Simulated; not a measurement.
## LuSc under compression: one row to predict

The cell was found from a structure generator's guess, not taken from experiment.

Method: DFT PBE, scalar-relativistic, plane waves, PAW. The final run on the 4-atom cell used 420 eV, a Γ-centred 8×10×6 mesh, 0.10 eV smearing and no spin polarisation.

```
Lu Sc
1.0
     5.30944    0.00000    0.00000
     0.00000    3.42236    0.00000
     0.00000    0.00000    5.90606
Lu Sc
2 2
Direct
  0.75000 0.00000 0.32874
  0.25000 0.00000 0.67126
  0.25000 0.50000 0.16432
  0.75000 0.50000 0.83568
```

The cell was set to several volumes, with shape and atoms relaxed at each where symmetry leaves them free. Pressure is positive in compression, and energies count from the lowest row. No row has a gap on its mesh.

```
row  V (Å³/atom)  P (GPa)  ΔE (meV/atom)
  1       23.610     7.83           71.2
  2       24.415        ?              ?
  3       25.220     3.41           16.0
  4       26.025     1.60            3.7
  5       26.830     0.00            0.0
  6       27.634    -1.40            3.8
  7       28.439    -2.63           14.3
  8       29.512    -4.03           37.0
```

Question: Find B = −V·ΔP/ΔV from rows 4 and 6 and from rows 1 and 3, and from the two its slope B′ and its value B0 at zero pressure.

Answer: Rows 4 and 6 give −(26.025 + 27.634)/2 × (-1.40 − (1.60))/(27.634 − 26.025) = 50.0 GPa at a mean pressure of 0.10 GPa. Rows 1 and 3 give −(23.610 + 25.220)/2 × (3.41 − (7.83))/(25.220 − 23.610) = 67.0 GPa at a mean pressure of 5.62 GPa. So B′ = (67.0 − 50.0)/(5.62 − (0.10)) = 3.08 and B0 = 50.0 − 3.08 × (0.10) = 49.7 GPa. A third-order Birch–Murnaghan fit to all the energies gives B0 = 50.0 GPa and B′ = 3.3.

Question: Estimate the pressure and energy of row 2.

Answer: From row 5, V0 = 26.830 × (1 + (0.00)/49.7) = 26.830 Å³/atom. Murnaghan's form P = (B0/B′)·[(V0/V)^B′ − 1] gives (49.7/3.08) × [(26.830/24.415)^3.08 − 1] = 5.44 GPa; the computed pressure is 5.48 GPa, so the estimate is off by -0.04 GPa. The work of compression from row 3, with the mean of the two pressures, gives ΔE = 16.0 + (5.44 + 3.41)/2 × (25.220 − 24.415)/160.2 × 1000 = 38.2 meV/atom (1 eV/Å³ = 160.2 GPa); the computed value is 38.1 meV/atom.

All volumes keep the k mesh of the relaxed cell. A later test with randomly moved atoms came back to the same energy, though modes that don't fit the test's cell weren't probed.

Wall times with 4 atoms in the input, where recorded: PBE fixed-volume relaxation (7 runs), 68 s to 2.5 min each; PBE cell relaxation (2 runs), 92 s to 2.7 min each. They ran on one thread of Intel Xeon at 2.7 GHz. Launch command: `dft run input.yaml --threads 1 --pin off --max-ram 2560MiB --backend cpu --events-out ev --progress --plain --runs-dir out`. Each time covers all that its run computed. The hosts were shared with other jobs. The program was a development build.
